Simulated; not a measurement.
**Co: one cell under several functionals**

Aim: hold the geometry of Co and change the functional (LDA, PBEsol, r²SCAN), with LAPW and PAW, to see how pressure and electronic structure move.

Method: DFT, scalar-relativistic, functionals as named in each step.

1 further run of the same task is left out (set aside as unsound or not needed).

**1. The starting structure**

Symmetry: P6_3/mmc, No. 194, hexagonal system. Conventional cell: a = 2.495 Å, b = 2.495 Å, c = 4.032 Å, α = 90.00°, β = 90.00°, γ = 120.00°. Co (site symmetry -6m2) has 12 Co at 2.48 to 2.50 Å as nearest neighbours.

As a file:

```
CELL_PARAMETERS angstrom
2.49539 0.00000 0.00000
-1.24770 2.16107 0.00000
0.00000 0.00000 4.03175
ATOMIC_POSITIONS crystal
Co 0.33333 0.66667 0.25000
Co 0.66667 0.33333 0.75000
```

Atoms are numbered in the order of the input: Co1, Co2.

**2. LDA, LAPW**

The input, input.yaml:

```yaml
crystal:
  lattice:
    - [2.4953926951, 0.0, 0.0]
    - [-1.2476963476, 2.1610734664, 0.0]
    - [0.0, 0.0, 4.0317541369]
  atoms:
    - { symbol: Co, position: [0.3333333333, 0.6666666667, 0.25], spin: 2.0 }
    - { symbol: Co, position: [0.6666666667, 0.3333333333, 0.75], spin: 2.0 }
magnetization:
  spin_polarized: true
kpoints:
  mp_grid: { grid: [17, 17, 9] }
  band_path:
    path:
      - [0.0, 0.0, 0.0]
      - [0.5, 0.0, 0.0]
      - [0.3333333333, 0.3333333333, 0.0]
      - [0.0, 0.0, 0.0]
      - [0.0, 0.0, 0.5]
      - [0.5, 0.0, 0.5]
      - [0.3333333333, 0.3333333333, 0.5]
      - [0.0, 0.0, 0.5]
      - [0.5, 0.0, 0.5]
    npoints: 5
scf:
  occupations: { method: fermi_dirac, width: 0.05 }
hamiltonian:
  xc: lda
  pseudopotentials: { kind: all_electron, lapw: { basis_error: 0.00025 } }
output:
  forces: true
  stress: true
  eigenvalues: true
```

Log, shortened:

```text
LAPW: plane waves up to 9.723 Å⁻¹, error target 2.5e-4 eV per atom; small_component_spin mean_spin; Co in spheres of 1.239 Å, 17 of its electrons in bands, Dirac shells []
[...]
Pseudopotentials: kind: all_electron
Pseudopotential: Co, LAPW, valence charge 17, Koelling and Harmon's equation, gaussian nucleus
Functional definition: SPW92
[...]
Crystal: 2 atoms, lattice volume = 21.742 Å³
Basis set: ecut = 360.16846330000044 eV, 325 PW (Γ), exchange–correlation at level 2
Bands: 23, of which v1, the nominal top of the filled ones, is band 17 counted from 1 (16 counted from 0)
Symmetry: 24 space group operations
Space group: P63/mmc (ITA 194), of the structure as read, at distance tolerance 2.8e-5 Å
Magnetic group: BNS 194.263 (UNI 1493), of the structure as read, at distance tolerance 2.8e-5 Å
k-points: 165 of 2601
[...]
Starting moments: Σ|m| = 4 μB on 2 of 2 sites
[...]
SCF iter   1: F=—  HF=-75708.384408 eV  |F-HF|=—  |Δ(HF+E_count)|=         —  Δρ=1.87e-2 (↑1.86e-2 ↓1.87e-2)  dr2=9.96e-3  dr2_m=6.62e-2  M=3.217 μB ∫|m|=3.320 μB  β_m=0.30  ethr=2.92e-5  ⟨swp⟩=3.4  Hψ=58781  notcnv=0
[...]
SCF iter   8: F=-75708.491677 eV  HF=-75708.491677 eV  |F-HF|=2.56e-9  |Δ(HF+E_count)|=   1.01e-8  Δρ=6.23e-7 (↑4.38e-7 ↓6.23e-7)  dr2=1.05e-10  dr2_m=3.60e-12  M=3.174 μB ∫|m|=3.397 μB  ethr=5.04e-12  ⟨swp⟩=2.8  Hψ=21910  notcnv=0
[...]
NSCF: frozen V_eff on 41 k-points
SCF converged after 8 iterations
Magnetization: 3.1742 μB (18.5871 up, 15.4129 down)
Absolute magnetization: 3.3967 μB (∫|ρ↑−ρ↓|)
Spin contamination: 0.0379 ħ² per cell (⟨S²⟩ above its minimum at these occupations)
Per-site moments (μB) at R_I (Å): [(1.6264439087596383, 1.2388928262509167), (1.6264439087596383, 1.2388928262509167)]
Free energy (F): -75708.491677 eV
[...]
E sigma→0 (E₀):  -75708.484220 eV
Entropy (-TS):   -0.014916 eV (-7.458 meV/atom)
Fermi energy:    18.565654 eV
[...]
--- Forces (eV/Å), atoms counted from 1 ---
  atom   1  Co     0.00000000     0.00000000     0.00000000
  atom   2  Co    -0.00000000    -0.00000000    -0.00000000
[...]
--- Stress (GPa, compression-positive) ---
      -18.225777      -0.000000       0.000000
       -0.000000     -18.225777      -0.000000
        0.000000      -0.000000     -18.826578
  P = ⅓ Tr σ = -18.4260 GPa (-184.260 kbar)
--- Band table (eV; the first three rows and the last of 330) ---
  k-point 0 ↑: bands = ["-76.5715", "-76.5124", "-40.3841", "-40.0968", "-40.0968", "-40.0476", "-40.0476", "-40.0461", "9.5594", "13.4373", "16.0482", "16.0719", "16.0719", "16.3914", "16.3914", "16.7476", "16.7476", "17.8774", "17.8774", "18.4119", "24.9099", "40.3300", "42.7761"]
[...]
```

Wall time 1.7 min (1 thread, shared host).

In short: pressure -18.43 GPa; no gap; spin moments Co1 1.63 μB.

**3. LDA, PAW**

input.yaml: that of step 2 with these lines changed.

```diff
@@ -28,3 +28,3 @@
   xc: lda
-  pseudopotentials: { kind: all_electron, lapw: { basis_error: 0.00025 } }
+  pseudopotentials: { kind: paw }
 output:
@@ -33 +33,2 @@
   eigenvalues: true
+  efg: { contact_densities: true }
```

Log:

```text
Engine: dft
Pseudopotentials: kind: paw
Pseudopotential: Co, paw, valence charge 17, recommended cutoff 420 eV (normal)
[... 1 set-up line as earlier in the session ...]
  exchange = slater_x
  correlation = pw_c
Crystal: 2 atoms, lattice volume = 21.742 Å³
Basis set: ecut = 420 eV, 403 PW (Γ)
Bands: 23, of which v1, the nominal top of the filled ones, is band 17 counted from 1 (16 counted from 0)
[... 2 set-up lines as earlier in the session ...]
Magnetic group: BNS 194.263 (UNI 1493), of the structure as read, at distance tolerance 2.8e-5 Å
k-points: 165 of 2601
Non-local potential: Co, projectors of the file, l = 0: 3, l = 1: 2, l = 2: 3, l = 3: 1
PAW form: soft (Blöchl's): semilocal exchange-correlation on the pseudo side does not see the compensation charge
PAW frozen core: Co, regenerated for the run's functional, and the local potential with it (the file was generated under x = pbe(κ = 0.804, μ = 0.2195149727645171), c = pbe(β = 0.06672455060314922))
PAW one-centre angular grid: Co, 590 points (default); XC on 64 Gauss nodes
Initial density: superposition of atomic densities (chi_scale 0.1, normalization cell)
Starting moments: Σ|m| = 4 μB on 2 of 2 sites
Initial wavefunctions: pseudopotential atomic-orbital guess
Functional: x = slater, c = lda
SCF iter   1: F=—  HF=-10124.998447 eV  |F-HF|=—  |Δ(HF+E_count)|=         —  Δρ=8.14e-2 (↑8.14e-2 ↓7.75e-2)  dr2=2.95e0  dr2_m=4.93e-2  M=3.329 μB ∫|m|=3.444 μB  β_m=0.30  ethr=3.10e-3  ⟨swp⟩=5.5  Hψ=28703  notcnv=0
Mixer restart at iter 1: flushing history
preconditioner: auto → none  [metal: Δε(μ)=0.003 eV  Ē_g=9.070 eV  σ=0.050 eV  W_gap=0.02  n_scr=8 (ndim 8)  ℏωp=33.8 eV  f_vac=0.000  D(μ)=1.89/eV (n_scr^D=22)  sad-step TF]
SCF iter   2: F=—  HF=-10124.023425 eV  |F-HF|=—  |Δ(HF+E_count)|=   9.75e-1  Δρ=2.60e-2 (↑1.46e-2 ↓2.60e-2)  dr2=1.88e-1  dr2_m=3.02e-2  M=3.380 μB ∫|m|=3.527 μB  β_m=0.34  ethr=3.10e-3  ⟨swp⟩=2.4  Hψ=15508  notcnv=0  defer=172
SCF iter   3: F=—  HF=-10124.564730 eV  |F-HF|=—  |Δ(HF+E_count)|=   5.41e-1  Δρ=1.33e-2 (↑1.33e-2 ↓8.66e-3)  dr2=1.98e-2  dr2_m=1.20e-2  M=3.331 μB ∫|m|=3.506 μB  β_m=0.49  ethr=5.52e-4  ⟨swp⟩=2.2  Hψ=10451  notcnv=0  defer=172
SCF iter   4: F=—  HF=-10125.144168 eV  |F-HF|=—  |Δ(HF+E_count)|=   5.79e-1  Δρ=1.30e-2 (↑1.22e-2 ↓1.30e-2)  dr2=6.82e-2  dr2_m=3.64e-3  M=3.260 μB ∫|m|=3.458 μB  β_m=0.75  ethr=5.81e-5  ⟨swp⟩=2.4  Hψ=13635  notcnv=0  defer=172
SCF iter   5: F=—  HF=-10125.424293 eV  |F-HF|=—  |Δ(HF+E_count)|=   2.80e-1  Δρ=1.45e-3 (↑1.06e-3 ↓1.45e-3)  dr2=4.93e-4  dr2_m=1.84e-4  M=3.191 μB ∫|m|=3.408 μB  β_m=0.87  ethr=5.81e-5  ⟨swp⟩=2.2  Hψ=15636  notcnv=0  defer=147
SCF iter   6: F=—  HF=-10125.434624 eV  |F-HF|=—  |Δ(HF+E_count)|=   1.03e-2  Δρ=1.07e-3 (↑1.07e-3 ↓5.81e-4)  dr2=2.89e-4  dr2_m=1.51e-5  M=3.176 μB ∫|m|=3.397 μB  β_m=0.91  ethr=1.45e-6  ⟨swp⟩=2.0  Hψ=16778  notcnv=0  defer=126
SCF iter   7: F=—  HF=-10125.434598 eV  |F-HF|=—  |Δ(HF+E_count)|=   2.59e-5  Δρ=5.20e-4 (↑5.20e-4 ↓2.98e-4)  dr2=7.28e-5  dr2_m=3.14e-6  M=3.175 μB ∫|m|=3.397 μB  β_m=0.95  ethr=8.49e-7  ⟨swp⟩=1.0  Hψ=7598  notcnv=0  defer=123
SCF iter   8: F=—  HF=-10125.434580 eV  |F-HF|=—  |Δ(HF+E_count)|=   1.76e-5  Δρ=1.29e-4 (↑1.29e-4 ↓3.66e-5)  dr2=2.79e-6  dr2_m=5.19e-7  M=3.175 μB ∫|m|=3.396 μB  β_m=0.98  ethr=2.14e-7  ⟨swp⟩=1.0  Hψ=7594  notcnv=0  defer=115
SCF iter   9: F=—  HF=-10125.434580 eV  |F-HF|=—  |Δ(HF+E_count)|=   6.77e-7  Δρ=1.94e-5 (↑1.25e-5 ↓1.94e-5)  dr2=1.27e-7  dr2_m=2.78e-9  M=3.175 μB ∫|m|=3.396 μB  β_m=0.89  ethr=8.20e-9  ⟨swp⟩=1.8  Hψ=10434  notcnv=0  defer=115
SCF iter  10: F=-10125.434580 eV  HF=-10125.434580 eV  |F-HF|=1.16e-9  |Δ(HF+E_count)|=   2.66e-8  Δρ=2.20e-6 (↑2.20e-6 ↓1.79e-6)  dr2=1.20e-9  dr2_m=6.12e-11  M=3.175 μB ∫|m|=3.396 μB  ethr=2.94e-10  ⟨swp⟩=3.9  Hψ=26136  notcnv=0
SCF 1 converged in 10 iterations: F = -10125.434580 eV  dr2 = 1.20e-9
NSCF: frozen V_eff on 41 k-points
SCF converged after 10 iterations
Magnetization: 3.1748 μB (18.5874 up, 15.4126 down)
Absolute magnetization: 3.3970 μB (∫|ρ↑−ρ↓|, with the PAW one-centre terms)
Spin contamination: 0.0379 ħ² per cell (⟨S²⟩ above its minimum at these occupations)
Per-site moments (μB) at R_I (Å): [(1.6390387494764056, 1.022086596887286), (1.639038749476405, 1.022086596887286)]
Free energy (F): -10125.434580 eV
Harris-Foulkes:  -10125.434580 eV  (|F-HF|=1.16e-9)
Internal energy: -10125.419680 eV  (E = F + TS)
E sigma→0 (E₀):  -10125.427130 eV
Entropy (-TS):   -0.014899 eV (-7.450 meV/atom)
Fermi energy:    18.177216 eV
--- Per-component energies (eV) ---
  E_band       = -495.441082
  E_kinetic    = 907.350621
  E_local      = -5679.196176  (includes V_loc(G=0)·N_el)
  E_nonlocal   = 918.403599
  E_hartree    = 2371.961323
  E_xc         = -314.967123
  E_vxc        = -408.887302  (∫ρ·V_xc dr)
  E_paw        = -2904.318766  (= ΣΔE_a)
  E_vpaw       = -977.031336  (= ΣTr[D̂ρ^β])
  E_aug_tail   = 0.000062  (compensation charges beyond the density's cutoff)
  E_ewald      = -5425.489724
  E_core_change = 0.836501  (= ΣΔE_core)
  E_smearing   = -0.014899  (= −TS)
  E_closure    = -0.000000  (closes the sum)
  Σ components = -10125.434580   (vs F -10125.434580, Δ=0.00e0)
--- Forces (eV/Å), atoms counted from 1 ---
  atom   1  Co     0.00000000     0.00000000     0.00000000
  atom   2  Co    -0.00000000    -0.00000000    -0.00000000
  max |Σ_I F_I| component: 0.00e0 eV/Å
--- Stress (GPa, compression-positive) ---
      -18.090138       0.000000      -0.000000
        0.000000     -18.090138      -0.000000
       -0.000000      -0.000000     -18.680791
  P = ⅓ Tr σ = -18.2870 GPa (-182.870 kbar)
--- PAW observables at the nuclei: V_zz in 10²¹ V/m², potentials from the cell's mean, atoms counted from 1 ---
  atom   1  Co V_zz =    -0.287369   η = 0.0000   by run symmetry: allowed
            electrostatic potential = -3392.434422 V   contact ρ = 114058.272013 e/Å³   contact ρ_s (e/Å³): all electrons -3.209701, valence +1.193749
  atom   2  Co V_zz =    -0.287369   η = 0.0000   by run symmetry: allowed
            electrostatic potential = -3392.434422 V   contact ρ = 114058.272013 e/Å³   contact ρ_s (e/Å³): all electrons -3.209701, valence +1.193749
--- Band table (eV; the first three rows and the last of 330) ---
  k-point 0 ↑: bands = ["-76.9764", "-76.9175", "-40.7798", "-40.4917", "-40.4917", "-40.4424", "-40.4424", "-40.4412", "9.1593", "13.0464", "15.6577", "15.6812", "15.6812", "16.0017", "16.0017", "16.3585", "16.3585", "17.4896", "17.4896", "18.0155", "24.5138", "39.9485", "42.2066"]
  k-point 1 ↑: bands = ["-76.9747", "-76.9193", "-40.7698", "-40.4902", "-40.4902", "-40.4516", "-40.4439", "-40.4439", "9.2842", "13.0172", "15.6241", "15.6459", "15.6459", "15.9665", "15.9665", "16.4390", "16.4390", "17.4831", "17.4831", "17.5299", "25.2477", "39.9067", "42.2840"]
  k-point 2 ↑: bands = ["-76.9696", "-76.9244", "-40.7408", "-40.4859", "-40.4859", "-40.4814", "-40.4482", "-40.4482", "9.6524", "12.8815", "15.5332", "15.5867", "15.5867", "15.8753", "15.8753", "16.5624", "16.6286", "16.6286", "17.4538", "17.4538", "27.0020", "39.4182", "40.4676"]
  k-point 164 ↓: bands = ["-74.9745", "-74.9738", "-38.8513", "-38.8484", "-38.7764", "-38.7580", "-38.6302", "-38.6269", "15.3564", "15.4525", "15.8217", "15.8303", "16.4756", "16.4928", "17.9108", "18.1084", "19.2365", "19.2817", "24.2098", "24.2233", "26.1622", "26.8164", "28.4004"]
```

Run time: 16 s. Hardware: 1 thread, shared host.

Result: pressure -18.29 GPa; no gap; spin moments Co1 1.64 μB; Vzz Co1 -0.29 (η = 0.00) (10²¹ V/m²).

**4. PBEsol, LAPW**

input.yaml: that of step 3 with these lines changed.

```diff
@@ -27,4 +27,4 @@
 hamiltonian:
-  xc: lda
-  pseudopotentials: { kind: paw }
+  xc: pbesol
+  pseudopotentials: { kind: all_electron, lapw: { basis_error: 0.00025 } }
 output:
@@ -33,2 +33 @@
   eigenvalues: true
-  efg: { contact_densities: true }
```

Log, shortened:

```text
LAPW: plane waves up to 9.722 Å⁻¹, error target 2.5e-4 eV per atom; small_component_spin mean_spin; Co in spheres of 1.239 Å, 17 of its electrons in bands, Dirac shells []
[...]
[... 2 set-up lines as earlier in the session ...]
Functional definition: PBEsol
[...]
Crystal: 2 atoms, lattice volume = 21.742 Å³
Basis set: ecut = 360.10797667959736 eV, 313 PW (Γ), exchange–correlation at level 2
Bands: 23, of which v1, the nominal top of the filled ones, is band 17 counted from 1 (16 counted from 0)
[... 2 set-up lines as earlier in the session ...]
Magnetic group: BNS 194.263 (UNI 1493), of the structure as read, at distance tolerance 2.8e-5 Å
k-points: 165 of 2601
[...]
Starting moments: Σ|m| = 4 μB on 2 of 2 sites
[...]
NSCF: frozen V_eff on 41 k-points
SCF converged after 8 iterations
Magnetization: 3.2428 μB (18.6214 up, 15.3786 down)
Absolute magnetization: 3.5442 μB (∫|ρ↑−ρ↓|)
Spin contamination: 0.0518 ħ² per cell (⟨S²⟩ above its minimum at these occupations)
Per-site moments (μB) at R_I (Å): [(1.672004298466149, 1.238892826250914), (1.672004298466149, 1.238892826250914)]
Free energy (F): -75768.837981 eV
[...]
E sigma→0 (E₀):  -75768.830757 eV
Entropy (-TS):   -0.014449 eV (-7.224 meV/atom)
Fermi energy:    18.851868 eV
[...]
--- Forces (eV/Å), atoms counted from 1 ---
  atom   1  Co     0.00000000     0.00000000     0.00000000
  atom   2  Co    -0.00000000     0.00000000    -0.00000000
[...]
--- Stress (GPa, compression-positive) ---
      -10.111985      -0.000000       0.000000
       -0.000000     -10.111985      -0.000000
        0.000000      -0.000000     -10.282939
  P = ⅓ Tr σ = -10.1690 GPa (-101.690 kbar)
--- Band table (eV; the first three rows and the last of 330) ---
[... band rows left out ...]
[...]
```

It took 1.8 min on 1 thread, shared host.

This run gives: pressure -10.17 GPa; no gap; spin moments Co1 1.67 μB.

**5. PBEsol, PAW**

input.yaml: that of step 4 with these lines changed.

```diff
@@ -28,3 +28,3 @@
   xc: pbesol
-  pseudopotentials: { kind: all_electron, lapw: { basis_error: 0.00025 } }
+  pseudopotentials: { kind: paw }
 output:
@@ -33 +33,2 @@
   eigenvalues: true
+  efg: { contact_densities: true }
```

Log:

```text
[... 4 set-up lines as earlier in the session ...]
  exchange = pbesol_x
  correlation = pbesol_c
Crystal: 2 atoms, lattice volume = 21.742 Å³
Basis set: ecut = 420 eV, 403 PW (Γ), exchange–correlation on 36×36×54 points (8 copies of the dense FFT grid, shifted against one another)
Bands: 23, of which v1, the nominal top of the filled ones, is band 17 counted from 1 (16 counted from 0)
[... 2 set-up lines as earlier in the session ...]
Magnetic group: BNS 194.263 (UNI 1493), of the structure as read, at distance tolerance 2.8e-5 Å
k-points: 165 of 2601
[... 5 set-up lines as earlier in the session ...]
Starting moments: Σ|m| = 4 μB on 2 of 2 sites
[... 1 set-up line as earlier in the session ...]
Functional: x = pbesol(κ = 0.804, μ = 0.12345679012345678), c = pbesol(β = 0.046)
SCF iter   1: F=—  HF=-10185.654548 eV  |F-HF|=—  |Δ(HF+E_count)|=         —  Δρ=8.52e-2 (↑7.25e-2 ↓8.52e-2)  dr2=3.00e0  dr2_m=4.42e-2  M=3.424 μB ∫|m|=3.562 μB  β_m=0.30  ethr=3.10e-3  ⟨swp⟩=5.4  Hψ=28585  notcnv=0
Mixer restart at iter 1: flushing history
preconditioner: auto → none  [metal: Δε(μ)=0.004 eV  Ē_g=9.094 eV  σ=0.050 eV  W_gap=0.02  n_scr=8 (ndim 8)  ℏωp=33.8 eV  f_vac=0.000  D(μ)=1.70/eV (n_scr^D=22)  sad-step TF]
SCF iter   2: F=—  HF=-10184.648736 eV  |F-HF|=—  |Δ(HF+E_count)|=    1.01e0  Δρ=3.02e-2 (↑1.31e-2 ↓3.02e-2)  dr2=2.15e-1  dr2_m=4.28e-2  M=3.438 μB ∫|m|=3.622 μB  β_m=0.35  ethr=3.10e-3  ⟨swp⟩=2.4  Hψ=15473  notcnv=0  defer=194
SCF iter   3: F=—  HF=-10185.148843 eV  |F-HF|=—  |Δ(HF+E_count)|=   5.00e-1  Δρ=1.54e-2 (↑1.54e-2 ↓7.94e-3)  dr2=1.92e-2  dr2_m=1.58e-2  M=3.383 μB ∫|m|=3.606 μB  β_m=0.51  ethr=6.34e-4  ⟨swp⟩=2.1  Hψ=10395  notcnv=0  defer=194
SCF iter   4: F=—  HF=-10185.710042 eV  |F-HF|=—  |Δ(HF+E_count)|=   5.61e-1  Δρ=1.43e-2 (↑1.43e-2 ↓1.15e-2)  dr2=7.21e-2  dr2_m=3.41e-3  M=3.315 μB ∫|m|=3.576 μB  β_m=0.51  ethr=5.66e-5  ⟨swp⟩=2.3  Hψ=14105  notcnv=0  defer=194
SCF iter   5: F=—  HF=-10185.927997 eV  |F-HF|=—  |Δ(HF+E_count)|=   2.18e-1  Δρ=3.86e-3 (↑3.86e-3 ↓3.01e-3)  dr2=5.59e-3  dr2_m=4.53e-4  M=3.269 μB ∫|m|=3.553 μB  β_m=0.75  ethr=5.66e-5  ⟨swp⟩=2.1  Hψ=15560  notcnv=0  defer=161
SCF iter   6: F=—  HF=-10185.958083 eV  |F-HF|=—  |Δ(HF+E_count)|=   3.01e-2  Δρ=4.79e-4 (↑4.17e-4 ↓4.79e-4)  dr2=4.45e-5  dr2_m=2.79e-5  M=3.247 μB ∫|m|=3.543 μB  β_m=0.88  ethr=1.64e-5  ⟨swp⟩=2.4  Hψ=15115  notcnv=0  defer=126
SCF iter   7: F=—  HF=-10185.959154 eV  |F-HF|=—  |Δ(HF+E_count)|=   1.07e-3  Δρ=1.84e-4 (↑1.84e-4 ↓7.04e-5)  dr2=3.26e-6  dr2_m=1.70e-6  M=3.242 μB ∫|m|=3.541 μB  β_m=0.94  ethr=1.31e-7  ⟨swp⟩=2.0  Hψ=13692  notcnv=0  defer=119
SCF iter   8: F=—  HF=-10185.959157 eV  |F-HF|=—  |Δ(HF+E_count)|=   3.49e-6  Δρ=2.91e-5 (↑2.68e-5 ↓2.91e-5)  dr2=5.08e-8  dr2_m=1.13e-7  M=3.242 μB ∫|m|=3.541 μB  β_m=0.88  ethr=9.59e-9  ⟨swp⟩=1.0  Hψ=7608  notcnv=0  defer=119
SCF iter   9: F=—  HF=-10185.959157 eV  |F-HF|=—  |Δ(HF+E_count)|=   4.53e-8  Δρ=1.14e-5 (↑2.40e-6 ↓1.14e-5)  dr2=1.26e-8  dr2_m=6.63e-9  M=3.242 μB ∫|m|=3.541 μB  β_m=0.94  ethr=1.49e-10  ⟨swp⟩=2.5  Hψ=12281  notcnv=0  defer=119
SCF iter  10: F=-10185.959157 eV  HF=-10185.959157 eV  |F-HF|=6.55e-11  |Δ(HF+E_count)|=   7.95e-9  Δρ=1.13e-6 (↑4.77e-7 ↓1.13e-6)  dr2=1.02e-10  dr2_m=1.05e-10  M=3.242 μB ∫|m|=3.541 μB  ethr=3.70e-11  ⟨swp⟩=3.1  Hψ=23718  notcnv=0
SCF 1 converged in 10 iterations: F = -10185.959157 eV  dr2 = 1.02e-10
NSCF: frozen V_eff on 41 k-points
SCF converged after 10 iterations
Magnetization: 3.2419 μB (18.6210 up, 15.3790 down)
Absolute magnetization: 3.5416 μB (∫|ρ↑−ρ↓|, with the PAW one-centre terms)
Spin contamination: 0.0516 ħ² per cell (⟨S²⟩ above its minimum at these occupations)
Per-site moments (μB) at R_I (Å): [(1.690078269652394, 1.022086596887286), (1.6900782696523933, 1.022086596887286)]
Free energy (F): -10185.959157 eV
Harris-Foulkes:  -10185.959157 eV  (|F-HF|=6.55e-11)
Internal energy: -10185.944712 eV  (E = F + TS)
E sigma→0 (E₀):  -10185.951935 eV
Entropy (-TS):   -0.014445 eV (-7.222 meV/atom)
Fermi energy:    18.464512 eV
--- Per-component energies (eV) ---
  E_band       = -492.172161
  E_kinetic    = 907.048914
  E_local      = -5669.530243  (includes V_loc(G=0)·N_el)
  E_nonlocal   = 911.208612
  E_hartree    = 2370.536410
  E_xc         = -315.288304
  E_vxc        = -408.737475  (∫ρ·V_xc dr)
  E_paw        = -2964.807341  (= ΣΔE_a)
  E_vpaw       = -973.234193  (= ΣTr[D̂ρ^β])
  E_aug_tail   = 0.000124  (compensation charges beyond the density's cutoff)
  E_ewald      = -5425.489724
  E_core_change = 0.376838  (= ΣΔE_core)
  E_smearing   = -0.014445  (= −TS)
  E_closure    = -0.000000  (closes the sum)
  Σ components = -10185.959157   (vs F -10185.959157, Δ=0.00e0)
--- Forces (eV/Å), atoms counted from 1 ---
  atom   1  Co     0.00000000     0.00000000     0.00000000
  atom   2  Co    -0.00000000    -0.00000000    -0.00000000
  max |Σ_I F_I| component: 9.25e-18 eV/Å
--- Stress (GPa, compression-positive) ---
      -10.034479       0.000000      -0.000000
        0.000000     -10.034479      -0.000000
       -0.000000      -0.000000     -10.207983
  P = ⅓ Tr σ = -10.0923 GPa (-100.923 kbar)
--- PAW observables at the nuclei: V_zz in 10²¹ V/m², potentials from the cell's mean, atoms counted from 1 ---
  atom   1  Co V_zz =    -0.276993   η = 0.0000   by run symmetry: allowed
            electrostatic potential = -3392.506910 V   contact ρ = 114445.126597 e/Å³   contact ρ_s (e/Å³): all electrons -3.485861, valence +1.086711
  atom   2  Co V_zz =    -0.276993   η = 0.0000   by run symmetry: allowed
            electrostatic potential = -3392.506910 V   contact ρ = 114445.126597 e/Å³   contact ρ_s (e/Å³): all electrons -3.485861, valence +1.086711
--- Band table (eV; the first three rows and the last of 330) ---
  k-point 0 ↑: bands = ["-77.2872", "-77.2298", "-40.8225", "-40.5392", "-40.5392", "-40.4907", "-40.4907", "-40.4898", "9.4003", "13.2725", "15.8585", "15.8773", "15.8773", "16.1954", "16.1954", "16.5448", "16.5448", "17.6649", "17.6649", "18.2450", "24.7419", "40.1473", "42.5244"]
  k-point 1 ↑: bands = ["-77.2856", "-77.2315", "-40.8127", "-40.5377", "-40.5377", "-40.5000", "-40.4922", "-40.4922", "9.5252", "13.2442", "15.8253", "15.8421", "15.8421", "16.1604", "16.1604", "16.6250", "16.6250", "17.6586", "17.6586", "17.7570", "25.4773", "40.1050", "42.5261"]
  k-point 2 ↑: bands = ["-77.2806", "-77.2365", "-40.7842", "-40.5335", "-40.5335", "-40.5293", "-40.4964", "-40.4964", "9.8933", "13.1117", "15.7353", "15.7830", "15.7830", "16.0697", "16.0697", "16.7839", "16.8131", "16.8131", "17.6299", "17.6299", "27.2344", "39.6256", "40.7090"]
  k-point 164 ↓: bands = ["-75.1692", "-75.1685", "-38.7664", "-38.7636", "-38.6921", "-38.6739", "-38.5482", "-38.5450", "15.6161", "15.7059", "16.0913", "16.1002", "16.7278", "16.7407", "18.2271", "18.4294", "19.5598", "19.6052", "24.4005", "24.4192", "26.3407", "26.9978", "28.6564"]
```

Run time: 17 s. Hardware: 1 thread, shared host.

Read from it: pressure -10.09 GPa; no gap; spin moments Co1 1.69 μB; Vzz Co1 -0.28 (η = 0.00) (10²¹ V/m²).

(Continued in part 2 of 2.)
